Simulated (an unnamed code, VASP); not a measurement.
CsI4 in VASP and in the unnamed code

```
Cs I
1.0
     0.00000    5.09694    5.09694
     5.09694    0.00000    5.09694
     5.09694    5.09694    0.00000
Cs I
1 4
Direct
  0.25000 0.25000 0.25000
  0.87478 0.37565 0.87478
  0.87478 0.87478 0.87478
  0.37565 0.87478 0.87478
  0.87478 0.87478 0.37565
```

Alike in both runs: functional PBE; k mesh 6 × 6 × 6; occupations gaussian, width 0.1 eV; no spin polarisation.

The unnamed code relaxed the structure, and its values are those at the end. VASP's run is a single point on that final structure, the one shown.

|  | VASP | unnamed code |
| --- | --- | --- |
| version | VASP 6.6.1 | unnamed code |
| potentials or method | VASP PAW PBE potentials, release 64 (Cs_sv, I) | scalar-relativistic, plane waves, PAW |
| plane-wave cutoff (eV) | 520 | 420 |
| valence electrons in the cell | 37 | 77 |

```tsv
	VASP	unnamed code	unnamed code less VASP
gap on the k mesh at the Fermi level (eV)	none	none	-
pressure (GPa)	0.0	0.0	0.00
rms of the force components (eV/Å)	0.007	0.007	+0.0004
```

A gap of «none» marks a metal or a gap that the smearing closes. The two sets of potentials don't hold the same shells in valence. The unnamed code warned: «xc_potential_rough_in_thin_density».

Caveats: an odd number of electrons without spin polarisation forces a metal; a magnetic or distorted state may lie lower. Spin-orbit coupling is left out, which matters for the levels of Cs, I.

Time and hardware:

|  | VASP | unnamed code |
| --- | --- | --- |
| wall time | not given | 63 s |
| run on | 1 core | 1 thread |
| processor | AMD EPYC 9R45 (Zen 5) | Intel Xeon Platinum 8488C (Sapphire Rapids) |
| launch command | `mpirun -np 1 vasp_std > vasp.out` | `dft run input.yaml --threads 1 --pin off --max-ram 2048MiB --backend cpu --events-out ev --progress --plain --runs-dir out` |

Each time is that of a single run on a shared host, so it is rough. The unnamed code's time covers its whole relaxation, of 4 steps. The unnamed code was a development build. These times show the scale of the cost.
